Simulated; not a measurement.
Relaxed sheet of C (a trial structure of the honeycomb type):

```yaml
crystal:
  lattice:
    - [2.46578, 0.00000, 0.00000]
    - [-1.23289, 2.13543, 0.00000]
    - [0.00000, 0.00000, 28.00000]
  periodic: [true, true, false]
  atoms:
    - { symbol: C, position: [0.33333, 0.66667, 0.50000] }
    - { symbol: C, position: [0.66667, 0.33333, 0.50000] }
```

Computed with DFT PBE+D3(BJ), scalar-relativistic, plane waves, PAW. Cutoff 420 eV; k points 18×18×1 on the computed 2-atom cell (Γ-centred); Gaussian smearing, width 0.10 eV; no spin polarisation. No periodic images along c.

Atoms relax at each strain; stress is positive in compression. Unstrained: gap none (metal or semimetal), thickness 0.000 Å.

(1) Which strain in the plane gives ΔE (meV/cell) = 59.6, σxx (N/m) = 9.53, σyy (N/m) = 9.53?

## Answers

(1) Biaxial strain of -2 %. Stress that grows in proportion gives ΔE = ½σεA, with A = 5.27 Å² unstrained and both stresses added, so ε is about -1.9 %; positive stress means squeezing. The gap is then none (metal or semimetal).

Timing: 6 of the runs behind this (inputs of 2 atoms) needed 16 to 31 s of wall time each (median 18 s), on one thread of Intel Xeon at 2.5 GHz (Skylake/Cascade Lake). The hosts were shared with other jobs. The program was a development build.
